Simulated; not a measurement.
**Structure optimisation: yttrium, diamond**

The calculation used DFT, LDA (PW92), plane waves (420 eV) with PAW, scalar-relativistic. The PAW files were generated under PBE, with cores re-solved for the functional.

k-point mesh 8×8×8, Fermi-Dirac smearing 0.1 eV, no spin polarisation. Cell and atoms relax.

Starting structure:

```yaml
crystal:
  lattice:
    - [0.00000, 3.54541, 3.54541]
    - [3.54541, 0.00000, 3.54541]
    - [3.54541, 3.54541, 0.00000]
  atoms:
    - { symbol: Y, position: [0.12500, 0.12500, 0.12500] }
    - { symbol: Y, position: [0.87500, 0.87500, 0.87500] }
```

The pressure at the start is -1.9 GPa. By how much does the volume change?

From 44.57 to 36.92 Å³ per atom, -17.2 %. The final cell has a = 6.659 Å.

How much energy does the relaxation gain?

55.9 meV per atom.

Path of the relaxation (the plane waves are chosen anew near the end, which can shift the energy a little):

```tsv
step	E − E(final) (meV/atom)	V (Å³/atom)	P (GPa)	max force (eV/Å)
0	55.94	44.566	-1.91	0.000
1	21.86	41.332	-1.40	0.000
2	2.13	35.438	0.47	0.000
3	-0.08	36.745	0.05	0.000
4	-0.10	36.915	-0.01	0.000
5	0.00	36.915	-0.01	0.000
```

The run behind this (2 atoms in its input) took 4.2 s (wall time) on 2 threads of Intel Xeon Platinum 8488C (Sapphire Rapids). The host was shared, and the program was a development build.
